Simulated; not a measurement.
**Cu2S: one input, then a changed one**

The structure comes from a relaxation in the same program, started in the fluorite type, and has space group Fm-3m. Whether it is a known phase or the ground state wasn't checked.

First run: DFT, PBE, all-electron LAPW, scalar-relativistic.

Command: `dft run input.yaml --threads 1 --pin off --max-ram 3072MiB --backend cpu --events-out ev --progress --plain --runs-dir out` The run took 48 s on 1 thread of Arm Neoverse V2, with other jobs on the host.

```yaml
crystal:
  lattice:
    - [0.0, 2.7884811815, 2.7884811815]
    - [2.7884811815, 0.0, 2.7884811815]
    - [2.7884811815, 2.7884811815, 0.0]
  atoms:
    - { symbol: S, position: [0.0, 0.0, 0.0] }
    - { symbol: Cu, position: [0.25, 0.25, 0.25] }
    - { symbol: Cu, position: [0.75, 0.75, 0.75] }
kpoints:
  mp_grid: { grid: [12, 12, 12] }
  band_path:
    path:
      - [0.0, 0.0, 0.0]
      - [0.5, 0.0, 0.5]
      - [0.625, 0.25, 0.625]
      - [0.375, 0.375, 0.75]
      - [0.0, 0.0, 0.0]
      - [0.5, 0.5, 0.5]
      - [0.5, 0.25, 0.75]
      - [0.5, 0.0, 0.5]
    npoints: 14
scf:
  occupations: { method: fermi_dirac, width: 0.03 }
hamiltonian:
  xc: pbe
  pseudopotentials: { kind: all_electron, lapw: { basis_error: 0.0005 } }
output:
  forces: true
  stress: true
  eigenvalues: true
  fatbands: true
  populations: true
  dos: { projected: true, de: 0.2, e_range: [-14, 8] }
```

Result: converged; pressure 0.06 GPa; no gap on the k mesh; 8 SCF iterations.

A second run of a changed input logged this at its end:

```
Error: YAML parse error: `scf.occupations.method` is required: fixed only where the cell keeps a band gap throughout the run, explicit beside scf.occupations.values (under evaluate: without them), else a smearing such as fermi_dirac (scf.occupations.width is optional; its entry in the input reference gives the default)
```

Question: What was wrong with the input?

Answer: No occupation method, by this change (others could give a like log):
```diff
@@ -22,5 +22,5 @@
     npoints: 14
 scf:
-  occupations: { method: fermi_dirac, width: 0.03 }
+  max_iter: 75
 hamiltonian:
   xc: pbe
@@ -30,6 +30,4 @@
   stress: true
   eigenvalues: true
-  fatbands: true
   populations: true
-  dos: { projected: true, de: 0.2, e_range: [-14, 8] }
```
